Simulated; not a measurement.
**What DFT gives for ThOs2**

```yaml
crystal:
  lattice:
    - [4.14101, 0.00000, 0.00000]
    - [-2.07050, 3.58622, 0.00000]
    - [0.00000, 0.00000, 4.11143]
  atoms:
    - { symbol: Th, position: [0.00000, 0.00000, 0.00000] }
    - { symbol: Os, position: [0.33330, 0.66670, 0.50000] }
    - { symbol: Os, position: [0.66660, 0.33330, 0.50000] }
```

Single point with LDA, spin-orbit coupling. Cutoff 420 eV, PAW datasets, 9×9×8 Γ-centred k mesh, fermi-dirac filling (width 0.1 eV).

The state carries no moments; the state need not be the lowest.

Is it stable against the elements?

0.03 eV an atom against the elements' usual phases (free molecules for gases, crystals otherwise, with no correction for O₂ or N₂), too near zero to call. Relaxing would lower it.

Metal or insulator?

It is a metal, with about 3.1 states/eV a cell as the mean within 0.25 eV of the Fermi level, mostly Os d (63 %) and Th d (17 %).

Give the Bader charges.

Bader charges in e: Th +1.73, Os -0.86. In the mean Th gives up most and Os takes most.

Is the cell too large or too small?

The pressure is 10.4 GPa (compression positive), so with the atoms held at these fractions the cell would first expand. The principal stresses 5.8, 12.7, 12.7 GPa differ, so its shape would change too.

Origin: a known structure type with other elements, at an estimated volume, so it need not be a known compound.

The run behind this (3 atoms in its input) took 47 s of wall time on 2 threads of Intel Xeon Platinum 8488C (Sapphire Rapids), with a peak memory of 0.8 GiB. The command was `dft run input.yaml --threads 2 --pin off --max-ram 5120MiB --backend cpu --events-out ev --progress --plain --runs-dir out`. The host was shared, so the time is rough. The program was a development build.
